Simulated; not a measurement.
The cell below belongs to a search over invented structures; it isn't taken from experiment.

Input and command of a plane-wave DFT calculation:

```yaml
crystal:
  lattice:
    - [4.11346354, -2.06568408, 0.0]
    - [4.11346354, 2.06568408, 0.0]
    - [-2.36188608, 0.0, 3.83223277]
  atoms:
    - { symbol: Ge, position: [0.5, 0.5, 0.0] }
    - { symbol: Ge, position: [0.0, 0.0, 0.0] }
    - { symbol: Mo, position: [0.0, 0.0, 0.5] }
basis:
  ecutwfc: 420
kpoints:
  mp_grid: { grid: [6, 6, 5] }
hamiltonian:
  xc: pbe
scf:
  occupations: { method: gaussian, width: 0.2 }
  lower_state_search: "off"
output:
  forces: true
  stress: true
  eigenvalues: true
relax:
  adjacent_minimum: "off"
  f_tol: 0.08
  max_steps: 16
  cell: { stress_tol: 0.8 }
```

```bash
dft run input.yaml --threads 1 --pin off --max-ram 2560MiB --backend cpu --events-out ev --progress --plain --runs-dir out
```

Processor: Intel(R) Xeon(R) Platinum 8259CL CPU @ 2.50GHz (Skylake/Cascade Lake), 1 thread, on a host shared with other jobs.

Problem. Estimate time, memory and problem size.

Solution. About 92 s, peak memory 0.46 GiB. It solves 26 bands at 55 k points (after reduction by symmetry) with about 1195 plane waves (on the last cell), in 118 SCF iterations over 17 ionic steps, the closing evaluation included.
